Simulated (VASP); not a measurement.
# EuO: DFT+U run

EuO, Fm-3m (no. 225), 4 atoms in the cell. R2SCAN, DFT+U; PAW potentials Eu, O (PBE set).

U: 5 eV on Eu f; Moments started: antiparallel; LDAUTYPE: 2.

## Input

INCAR:
```
  PREC = Accurate
  ENCUT = 700
  EDIFF = 1E-6
  NELM = 200
  ALGO = Normal
  ISMEAR = 0
  SIGMA = 0.05
  LREAL = F
  LASPH = T
  LMAXMIX = 6
  LORBIT = 11
  LWAVE = F
  LCHARG = F
  METAGGA = R2SCAN
  LMIXTAU = T
  ISPIN = 2
  MAGMOM = 8 -8 0 0
  ISIF = 2
  AMIX = 0.2
  BMIX = 1E-4
  AMIX_MAG = 0.8
  BMIX_MAG = 1E-4
  LDAU = T
  LDAUTYPE = 2
  LDAUL = 3 -1
  LDAUU = 5 0
  LDAUJ = 0 0
  LDAUPRINT = 1
```

KPOINTS:
```
Automatic mesh
0
Gamma
  11 11 6
  0 0 0
```

POSCAR:
```
EuO
1.0
    0.0000000000      2.5719500000      2.5719500000
    2.5719500000      0.0000000000      2.5719500000
    2.5719500000      5.1439000000     -2.5719500000
Eu O
2 2
Direct
    0.0000000000      0.0000000000      0.0000000000
    0.0000000000      0.5000000000      0.5000000000
    0.5000000000      0.7500000000      0.2500000000
    0.5000000000      0.2500000000      0.7500000000
```

Commands:
```
cat potpaw_PBE.64/Eu/POTCAR potpaw_PBE.64/O/POTCAR > POTCAR
mpirun -np 4 vasp_std > vasp.out
```

## Result

- Gap (eV): 0.61
- Largest site moment (muB): 6.62

The moments started antiparallel.

Limits: The series keep one set of starting moments; the moments are antiparallel here, which needn't be the real order.

VASP 6.6.1 took 1119 s on 4 cores (Intel Xeon 6975P-C (Granite Rapids)), a shared host.
